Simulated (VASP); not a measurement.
# Al: energy along a vibration (SMASS = -2)

Al, Cmcm (no. 63), 2 atoms in the cell. PBEsol, energy along a line of displacements; PAW potentials Al (PBE set).

Mode: transverse mode at X; Step along the mode (Å): 0.01.

## Input

INCAR:
```
SYSTEM = Al
GGA      = PS             ! functional
PREC     = Accurate       ! precision mode
ENCUT    = 360            ! plane-wave cutoff, eV
EDIFF    = 1E-8           ! SCF threshold, eV
ALGO     = Normal         ! electronic algorithm
LREAL    = .FALSE.        ! projectors in reciprocal space
LASPH    = .TRUE.         ! aspherical terms in the spheres
ISMEAR   = 1              ! smearing method
SIGMA    = 0.1            ! smearing width, eV
ISYM     = 0            
LWAVE    = .FALSE.        ! write WAVECAR
LCHARG   = .FALSE.        ! write CHGCAR
IBRION   = 0              ! ionic algorithm
SMASS    = -2           
POTIM    = 1              ! step
NSW      = 9              ! ionic steps
NELMIN   = 4            
KPAR     = 2             
```

KPOINTS:
```
Automatic mesh
0
Gamma
  13 13 10
  0 0 0
```

POSCAR:
```
Al
1.0
    2.0248050000      2.0248050000      0.0000000000
   -2.0248050000      2.0248050000      0.0000000000
    0.0000000000      0.0000000000      4.0496100000
Al
2
Direct
   -0.0049387472      0.0049387472      0.0000000000
    0.5049387472      0.4950612528      0.5000000000

    0.0050000000   0.0000000000   0.0000000000
   -0.0050000000   0.0000000000   0.0000000000
```

Commands:
```
cat potpaw_PBE.64/Al/POTCAR > POTCAR
mpirun -np 2 vasp_std > vasp.out
```

## Result

- Harmonic frequency (THz, negative if unstable): 5.72
- Force constant (eV/Å²): 1.80
- Cubic term (eV/Å³): 0.0
- Quartic term (eV/Å⁴): 1

Energy along the mode:

| Displacement (Å) | Energy (meV) |
|---|---|
| -0.040 | 1.444 |
| -0.030 | 0.812 |
| -0.020 | 0.361 |
| -0.010 | 0.090 |
| 0.000 | 0.000 |
| 0.010 | 0.090 |
| 0.020 | 0.361 |
| 0.030 | 0.812 |
| 0.040 | 1.444 |

OSZICAR:
```
N       E                     dE             d eps       ncg     rms          rms(c)
DAV:   1    -0.311208147509E+01   -0.31121E+01   -0.17734E+03 12929   0.447E+02
DAV:   2    -0.818326348336E+01   -0.50712E+01   -0.48046E+01 16387   0.419E+01
DAV:   3    -0.822797309958E+01   -0.44710E-01   -0.42593E-01 16016   0.467E+00
DAV:   4    -0.822813237011E+01   -0.15927E-03   -0.15872E-03 17717   0.218E-01
DAV:   5    -0.822813274815E+01   -0.37804E-06   -0.37811E-06 16135   0.609E-03    0.197E+00
DAV:   6    -0.819430214232E+01    0.33831E-01   -0.45312E-03 14357   0.438E-01    0.112E+00
DAV:   7    -0.817153925059E+01    0.22763E-01   -0.11587E-02 13762   0.676E-01    0.210E-01
DAV:   8    -0.817143196829E+01    0.10728E-03   -0.12242E-04 19054   0.887E-02    0.237E-02
DAV:   9    -0.817142920157E+01    0.27667E-05   -0.26909E-06 15974   0.108E-02    0.291E-03
DAV:  10    -0.817142863680E+01    0.56478E-06   -0.39387E-07 17647   0.313E-03    0.115E-03
DAV:  11    -0.817142856320E+01    0.73593E-07   -0.10954E-08 11396   0.882E-04    0.232E-04
DAV:  12    -0.817142849846E+01    0.64741E-07   -0.44215E-10  9142   0.178E-04    0.151E-04
[... left out ...]
      7 T=   541. E= -.81026026E+01 F= -.81725122E+01 E0= -.81725512E+01  EK= 0.69910E-01 SP= 0.00E+00 SK= 0.00E+00
      8 T=   541. E= -.81021513E+01 F= -.81720609E+01 E0= -.81720977E+01  EK= 0.69910E-01 SP= 0.00E+00 SK= 0.00E+00
[... last step whole ...]
       N       E                     dE             d eps       ncg     rms          rms(c)
DAV:   1    -0.817142850541E+01    0.63237E-03   -0.11033E-03  7371   0.109E-01    0.764E-06
DAV:   2    -0.817142850587E+01   -0.46589E-09   -0.29606E-09 10381   0.341E-04    0.375E-06
DAV:   3    -0.817142850632E+01   -0.44267E-09   -0.16617E-11  7063   0.319E-05    0.254E-06
DAV:   4    -0.817142850618E+01    0.13290E-09   -0.22360E-12  6846   0.109E-05
      9 T=   541. E= -.81015189E+01 F= -.81714285E+01 E0= -.81714624E+01  EK= 0.69910E-01 SP= 0.00E+00 SK= 0.00E+00
```

Limits: NELMIN = 4 forces that many electronic steps, so a loose EDIFF looks better here than it is.

VASP 6.6.1 took 142 s on 2 cores (AMD EPYC 7R43 (Zen 3)), a shared host.
